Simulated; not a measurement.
Trial structures of ScAlN2: starts and ends

Level of theory: DFT PBE, scalar-relativistic, plane waves, PAW. All cells share a 420 eV cutoff and Γ-centred k meshes spaced at most about 0.3 Å⁻¹ (2π included). No spin polarisation in the final relaxations.

Each guess was relaxed in cell and atoms at zero pressure, within the symmetry of its start. All energies are static (0 K, no zero-point motion). Coordination counts N atoms around Al and Sc (those within 1.25 times the shortest such distance or 1.15 times the sum of covalent radii). For orderings, «n of Z unlike» gives the unlike atoms among the Z nearest shared sites at the start, averaged over those sites.

```tsv
guess	made from	start group	V start (Å³/atom)	end group	V end (Å³/atom)	coordination at the end	gap on mesh (eV)	E over the lowest end (meV/atom)
1	Sc/Al on zinc blende sites, 8.0 of 12 unlike	P-4m2	13.7	P-4m2	12.6	Sc 4, Al 4	2.18	94
2	Sc/Al on rock salt sites, 6.0 of 12 unlike	R-3m	13.7	R-3m	10.0	Sc 6, Al 6	0.80	0
3	Sc/Al on wurtzite sites, 6.0 of 12 unlike	P3m1	13.7	?	?	?	?	?
4	Sc/Al on rock salt sites, 8.0 of 12 unlike	P4/mmm	13.7	P4/mmm	10.2	Sc 6, Al 6	0.75	99
```

Guess 3 as it starts:

Space group P3m1 (No. 156). a = 3.404 Å, b = 3.404 Å, c = 5.446 Å, α = 90.00°, β = 90.00°, γ = 120.00°
```csv
atom,site,symmetry,x,y,z
Sc,1a,3m.,0.0000,0.0000,0.5000
Al,1c,3m.,0.6667,0.3333,0.0000
N,1c,3m.,0.6667,0.3333,0.3800
N,1a,3m.,0.0000,0.0000,0.8800
```

Task: Predict the end of this guess and its energy over the lowest end.

Result: It ends in Sc and Al ordered on wurtzite sites, space group P3m1 (No. 156), with a = 3.340 Å, c = 5.197 Å, 12.5 Å³/atom and a gap of 3.16 eV. It lies 51 meV/atom over the lowest end, above guess 2 and below guess 1. Counting N atoms around Al and Sc, this end has Sc 4, Al 4 and the lowest (guess 2) has Sc 6, Al 6.

```
CELL_PARAMETERS angstrom
3.33975 0.00000 0.00000
-1.66988 2.89231 0.00000
0.00000 0.00000 5.19674
ATOMIC_POSITIONS crystal
Sc 0.66667 0.33333 0.48856
Al 0.33333 0.66667 0.00126
N 0.33333 0.66667 0.36540
N 0.66667 0.33333 0.90478
```

The zero of energy is the elements' standard structures at the same level (N₂ as a molecule); no fitted shifts are applied.

Task: Is the lowest end bound against the elements?

Result: Yes: its formation energy is −1.463 eV/atom. A negative formation energy is needed for stability but isn't enough: competing phases decide.

Kohn–Sham gaps at this level usually fall short of measured ones. Cells relaxed within their symmetry can be saddle points. A lower structure may well exist outside this small set. Some candidate types were left out of the draw beforehand, so a known form may be missing.

Timing: 4 of the runs behind this (PBE cell relaxation; inputs of 4 atoms) took 7.6 to 17 s of wall time each, on one thread of Intel Xeon 6975P-C (Granite Rapids). Launch command: `dft run input.yaml --threads 1 --pin off --max-ram 2560MiB --backend cpu --events-out ev --progress --plain --runs-dir out`. The hosts were shared, so the times are rough. The program was a development build.
